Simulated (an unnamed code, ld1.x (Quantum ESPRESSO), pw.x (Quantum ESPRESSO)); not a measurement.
# scandium (Sc): does the TM potential hold in the solid?

```json
{
  "Element": "scandium (Sc)",
  "Generator": "ld1.x (Quantum ESPRESSO) 7.5",
  "Type": "norm-conserving Troullier–Martins (Kleinman–Bylander form)",
  "Functional": "PBEsol",
  "Relativity": "scalar-relativistic",
  "Frozen core": "[Ar]",
  "Valence charge": "3",
  "Reference configuration": "3d1 4s2 4p0",
  "Partial waves": "4s (bound): rc 2.80 bohr; 4p (bound, empty): rc 4.10 bohr; 3d (bound): rc 2.20 bohr",
  "Local potential": "all-electron potential smoothed inside 2.40 bohr (lloc = -1)",
  "Core correction": "a·sin(br)/r model core inside 1.85 bohr"
}
```

Atomic tests: cutoffs needed: 40 Ry and 50 Ry (the cutoffs (Ry, on a coarse ladder) from which the occupation-weighted sum of valence levels, in a spherical-Bessel basis at the reference potential, stays within 10 and 1 mRy of its value at 400 Ry); ghost test: no extra level below or beside the all-electron valence levels (s, p, d, f tested) (spherical-Bessel basis up to 400 Ry, 20 bohr box); configuration tests: 2 of 7 tests not solved or not reliable.

Crystal test: bcc Sc in pw.x 7.5, no spin, 13³ k-points, Fermi–Dirac smearing 0.01 Ry, cutoffs 60/240 Ry. The reference is all-electron LAPW (unnamed code) with the same functional, mesh and smearing; V0 and B0 come from Birch–Murnaghan fits to the pressures at five volumes. Errors are pseudo minus all-electron; Δ is the rms difference of the E(V) curves that follow from these fits, minima aligned, over ±6 % about the mean V0. Mesh and smearing are coarse, so the numbers serve the comparison and aren't converged zero-temperature values; the lattice is a test structure that the element need not adopt.

| V (Å³/atom) | P all-electron (GPa) | P pseudo (GPa) |
| --- | --- | --- |
| 22.786 | 3.09 | 1.98 |
| 23.385 | 1.49 | 0.40 |
| 23.985 | 0.05 | -1.02 |
| 24.585 | -1.25 | -2.29 |
| 25.184 | -2.42 | -3.43 |

All-electron: a0 = 3.635 Å (V0 = 24.01 Å³/atom), B0 = 54.6 GPa.

Pseudopotential: mean pressure error (GPa): -1.06; a0 (Å): 3.611; a0 error (%): -0.64; B0 error (%): +4.4; Δ (meV/atom): 5.5. The largest radius (4.10 bohr) exceeds half the bond length (2.97 bohr), so the spheres overlap, which is one possible source of error among others. This is a poor potential for the solid. Atomic configuration tests: 2 of 7 tests not solved or not reliable. The logarithmic derivative shows an extra or strongly shifted pseudo pole above the reference energy (s near 0.15 Ry, p near 1.64 Ry).

At the middle volume, how do free energy and pressure move when the wave cutoff is lowered (ecutrho kept at four times it)?

| cutoff (Ry) | shift of F (meV/atom) | shift of P (GPa) |
| --- | --- | --- |
| 27 | +1141.5 | -19.60 |
| 36 | +184.4 | -6.69 |
| 48 | +5.4 | -0.41 |

The run at the middle volume (84 k-points, 8 iterations) took about 9.9 s on one core of a shared host (Neoverse-V1, 32 threads, 247 GiB, load 23).
